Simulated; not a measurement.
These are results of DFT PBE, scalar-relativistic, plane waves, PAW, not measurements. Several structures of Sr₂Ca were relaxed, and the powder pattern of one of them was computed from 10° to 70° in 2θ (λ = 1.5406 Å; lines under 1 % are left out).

Cu Kα1 powder pattern (kinematic, no thermal factors).
```csv
2θ (°),relative intensity
16.86,9
19.49,43
27.70,100
32.60,5
34.10,14
39.58,19
43.30,2
44.48,21
48.99,40
52.18,2
57.21,12
60.09,1
61.03,10
64.72,17
68.30,6
```

Question: Which structure gives it?
A.

```
Sr Ca
1.0
     3.99280    0.00000    0.00000
     0.00000    3.99280    0.00000
     0.00000    0.00000    9.96610
Sr Ca
2 1
Direct
  0.50000 0.50000 0.29785
  0.50000 0.50000 0.70215
  0.00000 0.00000 0.00000
```

B.

```
Sr Ca
1.0
     0.00000    4.55082    4.55082
     4.55082    0.00000    4.55082
     4.55082    4.55082    0.00000
Sr Ca
2 1
Direct
  0.75000 0.75000 0.75000
  0.25000 0.25000 0.25000
  0.00000 0.00000 0.00000
```

C.

```
Sr Ca
1.0
     6.64906    0.00000    0.00000
    -3.32453    5.75825    0.00000
     0.00000    0.00000    3.94479
Sr Ca
2 1
Cartesian
  0.0000 3.8388 1.9724
  3.3245 1.9194 1.9724
  0.0000 0.0000 0.0000
```

Answer: B. Its strongest line, at 2θ = 27.70°, has d = λ/(2 sin θ) = 3.218 Å and is the (2 2 0) reflection of the conventional Fm-3m cell with a = 9.102 Å. The others have their strongest lines at 28.6° (A); 26.8° (C).

The cells needn't be stable.
